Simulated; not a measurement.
## Nb2O5 at a changed volume: Electric field gradients

The cell is an entry of the Crystallography Open Database (COD), relaxed with PBE at fixed cell and then changed (volume scaled by 1.06, ions relaxed).

Space group C2/c (No. 15); a = 12.9797, b = 4.9757, c = 5.6690 Å, β = 105.05°.

| site | Wyckoff | site symmetry | x | y | z |
| --- | --- | --- | --- | --- | --- |
| Nb | 8f | 1 | 0.6414 | 0.2572 | 0.2512 |
| O5 | 8f | 1 | 0.3874 | 0.9479 | 0.0200 |
| O9 | 8f | 1 | 0.7949 | 0.0664 | 0.3729 |
| O13 | 4e | 2 | 0.5000 | 0.3796 | 0.2500 |

One atom of each set is listed; the run and its k-mesh use a cell of 14 atoms with edges of 6.95, 6.95, 5.67 Å.

The numbers come from a DFT calculation (PBE, plane waves and PAW, scalar-relativistic, 420 eV cutoff, Γ-centred 5×5×5 k-points, Fermi–Dirac smearing 0.02 eV).

V_zz is the principal component of the electric field gradient with the largest magnitude, η = (V_xx − V_yy)/V_zz and C_Q = eQV_zz/h. ν_Q = 3|C_Q|/[2I(2I − 1)].

⁹³Nb: I = 9/2, Q = -320.0 mb; O-17: I = 5/2, Q = -25.58 mb. Nuclear quadrupole moments: year-2017 set (Pyykkö).

(1) Which values are expected at the nuclei?

Answers

(1) 

```json
{"site": "Nb", "atoms": "4", "first shell": "6 O at 1.80–2.25 Å", "C_Q (MHz)": "-54.7", "η": "0.50", "ν_Q (MHz)": "2.28"}
{"site": "O5", "atoms": "4", "first shell": "2 Nb at 1.80–2.11 Å, angle 155°", "C_Q (MHz)": "-0.760", "η": "0.95", "ν_Q (MHz)": "0.114"}
{"site": "O9", "atoms": "4", "first shell": "3 Nb at 1.96–2.25 Å", "C_Q (MHz)": "2.36", "η": "0.39", "ν_Q (MHz)": "0.354"}
{"site": "O13", "atoms": "2", "first shell": "2 Nb at 1.93 Å, angle 143°", "C_Q (MHz)": "-1.41", "η": "0.96", "ν_Q (MHz)": "0.212"}
```

Without spin–orbit coupling (the program notes it for Nb) the gradients can shift by some per cent, and by up to a factor of two, as the program warns. Where η is near 1 the sign of V_zz means little.

The relaxation (6 steps) took 28 s of wall time (1.8 min of CPU time) and 0.94 GiB at its peak, on 4 threads of Intel Xeon Platinum 8488C (Sapphire Rapids) (x86_64; 16 cores open to the job, memory cap 8.0 GiB, no GPU), a shared host with a load of 0.2 a core.
